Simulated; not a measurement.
# CaGaH: reading a single point

```xyz
6
Lattice="3.6596 0.0419 -0.0349 0.0419 3.6300 0.0563 -0.0622 0.1003 6.4553" Properties=species:S:1:pos:R:3 pbc="T T T"
Ca    0.2039    1.7694    1.1819
Ca    1.9666    3.4770    5.7542
H     0.0620    3.5204    0.0738
H     1.8187    1.9383    6.1969
Ga    3.4980    1.7852    4.4671
Ga    1.7447    3.6095    1.9199
```

Method: LDA, no spin polarisation; PAW, plane waves to 420 eV, 5×5×3 (shifted by 0, 0, 0.5 steps) mesh, fermi-dirac occupations (width 0.1 eV), atoms fixed.

(1) What happens at the Fermi level?

(2) Is it stable against the elements?

(3) What do density and ELF say about some of the short contacts?

(4) Which atom feels the largest force, and which way?

(5) What does the stress say?

Origin: a known structure type with other elements, at an estimated volume, so it need not be a known compound. Caveats: the k mesh is coarse if the cell is a metal; atoms or cell far from equilibrium.

## Answers

(1) It is a metal, with about 2.6 states/eV a cell as the mean within 0.25 eV of the Fermi level, mostly Ga p (71 %).

(2) 0.28 eV an atom against the elements' usual phases (free molecules for gases, crystals otherwise, with no correction for O₂ or N₂), so at this geometry it isn't bound against them. Relaxing would lower it.

(3) Ca–H at 1.61 Å: least valence density 0.69 e/Å³ and ELF 0.34 there. Ga–H at 2.42 Å: least valence density 0.22 e/Å³ and ELF 0.35 there. Ca–Ga at 2.43 Å: least valence density 0.32 e/Å³ and ELF 0.18 there. Both are smooth PAW fields, read partly inside the augmentation spheres.

(4) The largest is on Ca2: 6.27 eV/Å, components (-1.69, 4.88, -3.55). It makes 151° with the line to a nearest neighbour, H4 at 1.61 Å, pointing away from it.

(5) The pressure is 20.8 GPa (compression positive), so with the atoms held at these fractions the cell would first expand; the forces are large, so a full relaxation may end otherwise. The principal stresses 9.5, 20.1, 32.9 GPa differ, so its shape would change too.

Time and hardware: the run behind this (6 atoms in its input) took 4.2 s of wall time on one thread (processor not recorded). The program was a development build.
